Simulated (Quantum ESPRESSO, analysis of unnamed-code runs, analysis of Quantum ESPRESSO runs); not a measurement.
# Reproducing a measured charge-transition level: Mn on the Ga site in GaP (Quantum ESPRESSO), part 3 of 4

How near does this set-up come to the measured charge-transition level? Subject: Mn on the Ga site in GaP. Set-up: PBE, GBRV 1.5 PBE, 64-site cell, PBE lattice, k: the zone centre alone then 2x2x2 shifted, symmetric start, dielectric constants 9.1 and 11.1 (handbook). The model is a cell of 64 host atoms with 1 Ga taken out and 1 Mn put in. The level is the Fermi energy at which two charge states have equal formation energy, after a correction for the images of the charge. Another start tests whether the structure found is the lowest.

Quantum ESPRESSO 7.5; PBE, GBRV 1.5 PBE, 64-site cell, PBE lattice, k: the zone centre alone then 2x2x2 shifted, symmetric start, dielectric constants 9.1 and 11.1 (handbook).

So far: The starting structure; Relaxation, charge 0; Single point, charge 0.

## (4) Relaxation, charge −1

Level of this step: Quantum ESPRESSO plane-wave DFT, PBE, GBRV 1.5 PBE potentials; relaxation of all atoms of a defect supercell (Quantum ESPRESSO).

Contents of pw.in:

```
&CONTROL
  calculation = 'relax'
  prefix = 'pwscf'
  outdir = './tmp'
  pseudo_dir = './pseudo'
  tprnfor = .true.
  disk_io = 'low'
  nstep = 70
  forc_conv_thr = 0.00078
  etot_conv_thr = 0.0001
/
&SYSTEM
  ibrav = 0
  nat = 64
  ntyp = 3
  ecutwfc = 45
  ecutrho = 360
  nbnd = 389
  occupations = 'smearing'
  smearing = 'fd'
  degauss = 0.00073499
  nspin = 2
  starting_magnetization(1) = 0.0263
  starting_magnetization(2) = 0.1
  starting_magnetization(3) = 0.0333
  tot_magnetization = 5
  tot_charge = -1
/
&ELECTRONS
  conv_thr = 6d-08
  electron_maxstep = 100
  mixing_beta = 0.3
/
&IONS
  ion_dynamics = 'bfgs'
/
ATOMIC_SPECIES
Ga    69.7230 ga_pbe_v1.4.uspp.F.UPF
P     30.9738 p_pbe_v1.5.uspp.F.UPF
Mn    54.9380 mn_pbe_v1.5.uspp.F.UPF
CELL_PARAMETERS angstrom
  10.9900019480    0.0000000000    0.0000000000
   0.0000000000    0.0000000000  -10.9900019480
   0.0000000000   10.9900019480    0.0000000000
ATOMIC_POSITIONS crystal
Ga     0.0000000000    0.0000000000    0.0000000000
Ga     0.0000000000    0.2500000000    0.2500000000
[... 9 atom lines left out ...]
Ga     0.2500000000    0.2500000000    0.5000000000
[... 3 atom lines left out ...]
P      0.3750000000    0.3750000000    0.6250000000
[... 2 atom lines left out ...]
Ga     0.2500000000    0.5000000000    0.2500000000
[... 3 atom lines left out ...]
P      0.3750000000    0.6250000000    0.3750000000
[... 4 atom lines left out ...]
Ga     0.2500000000    0.7500000000    0.5000000000
[... 5 atom lines left out ...]
Ga     0.5000000000    0.2500000000    0.2500000000
[... 3 atom lines left out ...]
P      0.6250000000    0.3750000000    0.3750000000
[... 11 atom lines left out ...]
Ga     0.5000000000    0.7500000000    0.2500000000
[... 6 atom lines left out ...]
Mn     0.5000000000    0.5000000000    0.5000000000
Ga     0.5000000000    0.7500000000    0.7500000000
[... 1 atom line left out ...]
Ga     0.7500000000    0.7500000000    0.5000000000
P      0.6250000000    0.6250000000    0.6250000000
[... 2 atom lines left out ...]
P      0.8750000000    0.8750000000    0.6250000000
K_POINTS gamma
```

Started as:

```
$ OMP_NUM_THREADS=1 mpirun -n 4 pw.x -in pw.in > pw.out
```

What it wrote:

```text
[banner, memory and clock lines left out]
          URL

     gamma-point specific algorithms are used
     Message from routine setup:
     using ibrav=0 with symmetry is DISCOURAGED, use correct ibrav instead

     one sub-group per band group will be used

     bravais-lattice index     =            0
     lattice parameter (alat)  =      20.7681  a.u.
     unit-cell volume          =    8957.5638 (a.u.)^3
     number of atoms/cell      =           64
     number of atomic types    =            3
     number of electrons       =       765.00 (up: 385.00, down: 380.00)
     number of Kohn-Sham states=          389
     kinetic-energy cutoff     =      45.0000  Ry
     charge density cutoff     =     360.0000  Ry
     scf convergence threshold =      6.0E-08
     mixing beta               =       0.3000
     number of iterations used =            8  plain     mixing
     energy convergence thresh.=      1.0E-04
     force convergence thresh. =      7.8E-04
     Exchange-correlation=  SLA  PW   PBX  PBC
                           (   1   4   3   4   0   0   0)
     nstep                     =           70

     celldm(1)=  20.768094  celldm(2)=   0.000000  celldm(3)=   0.000000
     celldm(4)=   0.000000  celldm(5)=   0.000000  celldm(6)=   0.000000

     crystal axes: (cart. coord. in units of alat)
               a(1) = (   1.000000   0.000000   0.000000 )
               a(2) = (   0.000000   0.000000  -1.000000 )
               a(3) = (   0.000000   1.000000   0.000000 )

     reciprocal axes: (cart. coord. in units 2 pi/alat)
               b(1) = (  1.000000 -0.000000  0.000000 )
               b(2) = (  0.000000  0.000000 -1.000000 )
               b(3) = ( -0.000000  1.000000  0.000000 )

     PseudoPot. # 1 for Ga read from file:
     ga_pbe_v1.4.uspp.F.UPF
     Pseudo is Ultrasoft + core correction, Zval = 19.0
     Generated by new atomic code, or converted to UPF format
     Using radial grid of  871 points,  6 beta functions with:
                l(1) =   0
                l(2) =   0
                l(3) =   1
                l(4) =   1
                l(5) =   2
                l(6) =   2
     Q(r) pseudized with  8 coefficients,  rinner =    1.250   1.250   1.250
                                                       1.250   1.250

     PseudoPot. # 2 for P  read from file:
     p_pbe_v1.5.uspp.F.UPF
     Pseudo is Ultrasoft + core correction, Zval =  5.0
     Generated by new atomic code, or converted to UPF format
     Using radial grid of  903 points,  6 beta functions with:
                l(1) =   0
                l(2) =   0
                l(3) =   1
                l(4) =   1
                l(5) =   2
                l(6) =   2
     Q(r) pseudized with  8 coefficients,  rinner =    1.300   1.300   1.300
                                                       1.300   1.300

     PseudoPot. # 3 for Mn read from file:
     mn_pbe_v1.5.uspp.F.UPF
     Pseudo is Ultrasoft + core correction, Zval = 15.0
     Generated by new atomic code, or converted to UPF format
     Using radial grid of  859 points,  6 beta functions with:
                l(1) =   0
                l(2) =   0
                l(3) =   1
                l(4) =   1
                l(5) =   2
                l(6) =   2
     Q(r) pseudized with  8 coefficients,  rinner =    0.950   0.950   0.950
                                                       0.950   0.950

     atomic species   valence    mass     pseudopotential
     Ga               19.00    69.72300     Ga( 1.00)
     P                 5.00    30.97380     P ( 1.00)
     Mn               15.00    54.93800     Mn( 1.00)

     Starting magnetic structure
     atomic species   magnetization
     Ga              0.026
     P               0.100
     Mn              0.033

     24 Sym. Ops. (no inversion) found

   Cartesian axes

     site n.     atom                  positions (alat units)
         1        Ga     tau(   1) = (   0.0000000   0.0000000   0.0000000  )
         2        Ga     tau(   2) = (   0.0000000   0.2500000  -0.2500000  )
         3        Ga     tau(   3) = (   0.2500000   0.2500000   0.0000000  )
         4        Ga     tau(   4) = (   0.2500000   0.0000000  -0.2500000  )
         5        P      tau(   5) = (   0.1250000   0.1250000  -0.1250000  )
         6        P      tau(   6) = (   0.1250000   0.3750000  -0.3750000  )
         7        P      tau(   7) = (   0.3750000   0.3750000  -0.1250000  )
         8        P      tau(   8) = (   0.3750000   0.1250000  -0.3750000  )
         9        Ga     tau(   9) = (   0.0000000   0.5000000   0.0000000  )
        10        Ga     tau(  10) = (   0.0000000   0.7500000  -0.2500000  )
        11        Ga     tau(  11) = (   0.2500000   0.7500000   0.0000000  )
        12        Ga     tau(  12) = (   0.2500000   0.5000000  -0.2500000  )
        13        P      tau(  13) = (   0.1250000   0.6250000  -0.1250000  )
        14        P      tau(  14) = (   0.1250000   0.8750000  -0.3750000  )
        15        P      tau(  15) = (   0.3750000   0.8750000  -0.1250000  )
        16        P      tau(  16) = (   0.3750000   0.6250000  -0.3750000  )
        17        Ga     tau(  17) = (   0.0000000   0.0000000  -0.5000000  )
        18        Ga     tau(  18) = (   0.0000000   0.2500000  -0.7500000  )
        19        Ga     tau(  19) = (   0.2500000   0.2500000  -0.5000000  )
        20        Ga     tau(  20) = (   0.2500000   0.0000000  -0.7500000  )
        21        P      tau(  21) = (   0.1250000   0.1250000  -0.6250000  )
        22        P      tau(  22) = (   0.1250000   0.3750000  -0.8750000  )
        23        P      tau(  23) = (   0.3750000   0.3750000  -0.6250000  )
        24        P      tau(  24) = (   0.3750000   0.1250000  -0.8750000  )
        25        Ga     tau(  25) = (   0.0000000   0.5000000  -0.5000000  )
        26        Ga     tau(  26) = (   0.0000000   0.7500000  -0.7500000  )
        27        Ga     tau(  27) = (   0.2500000   0.7500000  -0.5000000  )
        28        Ga     tau(  28) = (   0.2500000   0.5000000  -0.7500000  )
        29        P      tau(  29) = (   0.1250000   0.6250000  -0.6250000  )
        30        P      tau(  30) = (   0.1250000   0.8750000  -0.8750000  )
        31        P      tau(  31) = (   0.3750000   0.8750000  -0.6250000  )
        32        P      tau(  32) = (   0.3750000   0.6250000  -0.8750000  )
[...]
44        Ga     tau(  44) = (   0.7500000   0.5000000  -0.2500000  )
[...]
49        Ga     tau(  49) = (   0.5000000   0.0000000  -0.5000000  )
[...]
Ga               0.0000000000        0.0000000000        0.5000000000
Ga               0.0000579957        0.2501396128        0.7498603872
Ga               0.2501396128        0.0000579957        0.7498603872
Ga               0.2508927653        0.2508927653        0.5019435129
P                0.1245467950        0.1245467950        0.6248743391
P                0.1245467950        0.3751256609        0.8754532050
P                0.3751256609        0.1245467950        0.8754532050
P                0.3748463150        0.3748463150        0.6251536850
[...]
NEW-OLD atomic charge density approx. for the potential
     Generating pointlists ...

     Self-consistent Calculation

     iteration #  1     ecut=    45.00 Ry     beta= 0.30
     Davidson diagonalization with overlap
     ethr =  1.00E-06,  avg # of iterations =  5.5

     Threshold (ethr) on eigenvalues was too large:
     Diagonalizing with lowered threshold

     Davidson diagonalization with overlap
     ethr =  2.27E-09,  avg # of iterations =  8.5

     total energy              =  -13584.39585776 Ry
     estimated scf accuracy    <       0.00002392 Ry

     total magnetization       =     5.00 Bohr mag/cell
     absolute magnetization    =     5.16 Bohr mag/cell

     iteration #  2     ecut=    45.00 Ry     beta= 0.30
     Davidson diagonalization with overlap
     ethr =  3.13E-09,  avg # of iterations =  5.0

     total energy              =  -13584.39586143 Ry
     estimated scf accuracy    <       0.00001168 Ry

     total magnetization       =     5.00 Bohr mag/cell
     absolute magnetization    =     5.16 Bohr mag/cell

     iteration #  3     ecut=    45.00 Ry     beta= 0.30
     Davidson diagonalization with overlap
     ethr =  1.53E-09,  avg # of iterations =  5.5

     total energy              =  -13584.39586270 Ry
     estimated scf accuracy    <       0.00000362 Ry

     total magnetization       =     5.00 Bohr mag/cell
     absolute magnetization    =     5.16 Bohr mag/cell

     iteration #  4     ecut=    45.00 Ry     beta= 0.30
     Davidson diagonalization with overlap
     ethr =  4.73E-10,  avg # of iterations =  5.0

     total energy              =  -13584.39586313 Ry
     estimated scf accuracy    <       0.00000136 Ry

     total magnetization       =     5.00 Bohr mag/cell
     absolute magnetization    =     5.16 Bohr mag/cell

     iteration #  5     ecut=    45.00 Ry     beta= 0.30
     Davidson diagonalization with overlap
     ethr =  1.78E-10,  avg # of iterations =  3.5

     total energy              =  -13584.39586325 Ry
     estimated scf accuracy    <       0.00000016 Ry

     total magnetization       =     5.00 Bohr mag/cell
     absolute magnetization    =     5.16 Bohr mag/cell

     iteration #  6     ecut=    45.00 Ry     beta= 0.30
     Davidson diagonalization with overlap
     ethr =  2.05E-11,  avg # of iterations =  5.0

     total energy              =  -13584.39586330 Ry
     estimated scf accuracy    <       0.00000002 Ry

     total magnetization       =     5.00 Bohr mag/cell
     absolute magnetization    =     5.16 Bohr mag/cell

     iteration #  7     ecut=    45.00 Ry     beta= 0.30
     Davidson diagonalization with overlap
     ethr =  3.18E-12,  avg # of iterations =  5.5

     total energy              =  -13584.39586331 Ry
     estimated scf accuracy    <          3.8E-09 Ry

     total magnetization       =     5.00 Bohr mag/cell
     absolute magnetization    =     5.16 Bohr mag/cell

     iteration #  8     ecut=    45.00 Ry     beta= 0.30
     Davidson diagonalization with overlap
     ethr =  4.94E-13,  avg # of iterations =  5.0

     total energy              =  -13584.39586332 Ry
     estimated scf accuracy    <          1.1E-09 Ry

     total magnetization       =     5.00 Bohr mag/cell
     absolute magnetization    =     5.16 Bohr mag/cell

     iteration #  9     ecut=    45.00 Ry     beta= 0.30
     Davidson diagonalization with overlap
     ethr =  1.42E-13,  avg # of iterations =  5.5

     Magnetic moment per site  (integrated on atomic sphere of radius R)
[...]
atom  57 (R=0.089)  charge= 12.9521  magn=  3.6528
     atom  58 (R=0.088)  charge= 16.8619  magn=  0.0072
     atom  59 (R=0.088)  charge= 16.8619  magn=  0.0072
     atom  60 (R=0.088)  charge= 16.8619  magn=  0.0072
     atom  61 (R=0.088)  charge=  2.8758  magn=  0.0213
     atom  62 (R=0.088)  charge=  2.8575  magn=  0.0102
     atom  63 (R=0.088)  charge=  2.8575  magn=  0.0102
     atom  64 (R=0.088)  charge=  2.8575  magn=  0.0102

     End of self-consistent calculation

 ------ SPIN UP ------------

          k = 0.0000 0.0000 0.0000 ( 22885 PWs)   bands (ev):

[...]
7.8540   9.0186   9.0186   9.0186   9.0298

 ------ SPIN DOWN ----------

          k = 0.0000 0.0000 0.0000 ( 22885 PWs)   bands (ev):

[...]
4.0746   4.0910   4.0910   4.0910   4.1022   4.1022   4.1022   4.1296
     4.1296   4.1296   4.1324   4.1324   4.1391   4.1391   4.1391   4.3764
     4.3764   4.3764   4.8365   4.8365   4.8365   4.9331   4.9331   4.9331
     5.0115   5.7596   5.7596   5.7596   5.7997   5.7997   5.7997   5.8064
     5.8064   5.8064   5.9133   5.9133   5.9133   6.2442   6.2442   6.2532
     6.2532   6.2532   6.2623   6.2652   6.2652   6.2652   6.2823   6.2823
     6.2823   6.3453   6.3453   6.3822   6.3822   6.3822   6.4318   6.4318
     6.4318   7.3628   7.3628   7.3628   8.8559   8.8559   8.9942   8.9942
     8.9942   9.0356   9.0769   9.0769   9.0769

     the spin up/dw Fermi energies are     8.4271    7.6772 ev

!    total energy              =  -13584.39586332 Ry
     estimated scf accuracy    <          1.5E-10 Ry
     smearing contrib. (-TS)   =      -0.00000000 Ry
     internal energy E=F+TS    =  -13584.39586332 Ry

     The total energy is F=E-TS. E is the sum of the following terms:
     one-electron contribution =  -12532.26839928 Ry
     hartree contribution      =    6526.14435795 Ry
     xc contribution           =   -1722.54873347 Ry
     ewald contribution        =   -5855.72308852 Ry

     total magnetization       =     5.00 Bohr mag/cell
     absolute magnetization    =     5.16 Bohr mag/cell

     convergence has been achieved in   9 iterations

     Forces acting on atoms (cartesian axes, Ry/au):

[...]
atom   57 type  3   force =     0.00000000    0.00000000    0.00000000
     atom   58 type  1   force =    -0.00000678    0.00010484   -0.00010484
     atom   59 type  1   force =     0.00010484    0.00010484    0.00000678
     atom   60 type  1   force =     0.00010484   -0.00000678   -0.00010484
     atom   61 type  2   force =    -0.00025178   -0.00025178    0.00025178
     atom   62 type  2   force =     0.00040252   -0.00000996    0.00000996
     atom   63 type  2   force =    -0.00000996   -0.00000996   -0.00040252
     atom   64 type  2   force =    -0.00000996    0.00040252    0.00000996

     Total force =     0.003852     Total SCF correction =     0.000051
     Energy error            =      7.2E-05 Ry
     Gradient error          =      7.4E-04 Ry/Bohr

     bfgs converged in   7 scf cycles and   6 bfgs steps
     (criteria: energy <  1.0E-04 Ry, force <  7.8E-04 Ry/Bohr)

     End of BFGS Geometry Optimization

     Final energy             =  -13584.3958633178 Ry

     File ./tmp/pwscf.bfgs deleted, as requested
Begin final coordinates

ATOMIC_POSITIONS (crystal)
[...]
Mn               0.5000000000        0.5000000000        0.5000000000
Ga               0.5019435129        0.7491072347        0.7491072347
Ga               0.7491072347        0.5019435129        0.7491072347
Ga               0.7491072347        0.7491072347        0.5019435129
P                0.6251536850        0.6251536850        0.6251536850
P                0.6248743391        0.8754532050        0.8754532050
P                0.8754532050        0.6248743391        0.8754532050
P                0.8754532050        0.8754532050        0.6248743391
End final coordinates
```

Relaxation path:

| step | energy less that of the first step (eV) |
| --- | --- |
| 0 | 0.0000 |
| 1 | -0.0258 |
| 2 | -0.0427 |
| 3 | -0.0502 |
| 4 | -0.0512 |
| 5 | -0.0522 |
| 6 | -0.0532 |

The atoms that moved most (Å):

| atom | dx | dy | dz | length |
| --- | --- | --- | --- | --- |
| Ga12 | 0.010 | 0.021 | -0.010 | 0.025 |
| Ga19 | 0.010 | 0.010 | -0.021 | 0.025 |
| Ga58 | 0.021 | -0.010 | 0.010 | 0.025 |
| Ga34 | 0.021 | 0.010 | -0.010 | 0.025 |
| Ga59 | -0.010 | -0.010 | -0.021 | 0.025 |
| Ga60 | -0.010 | 0.021 | 0.010 | 0.025 |
| Ga28 | 0.010 | -0.021 | 0.010 | 0.025 |
| Ga27 | 0.010 | -0.010 | 0.021 | 0.025 |

Neighbours of Mn57 at the end:

| atom | distance (Å) |
| --- | --- |
| P16 | 2.382 |
| P38 | 2.382 |
| P23 | 2.382 |
| P61 | 2.382 |
| Ga28 | 3.872 |
| Ga19 | 3.872 |
| Ga12 | 3.872 |
| Ga42 | 3.872 |
| Ga44 | 3.872 |
| Ga50 | 3.872 |
| Ga51 | 3.872 |
| Ga34 | 3.872 |
| Ga27 | 3.872 |
| Ga60 | 3.872 |
| Ga59 | 3.872 |
| Ga58 | 3.872 |

This step gave:

* total moment: 5.000 μB
* integral of the absolute spin density: 5.157 μB

From the first step to the last the energy fell by 0.053 eV, and the largest move was 0.025 Å (Ga12 and 11 other atoms alike).

[end of part 3 of 4]

[Logs are printed without paths, hosts, clocks, repeated set-up lines and the standing remarks that a program may print on its own settings, such as how far it seeks lower states.]

[Hosts, paths, dates, database ids (printed as entryN), source tags and the programs' standing remarks are cut or masked in the printed files.]

[For some hosts the program warned that the k-mesh of the response run may be too coarse for force constants and the static dielectric constant; such warnings are not shown here.]
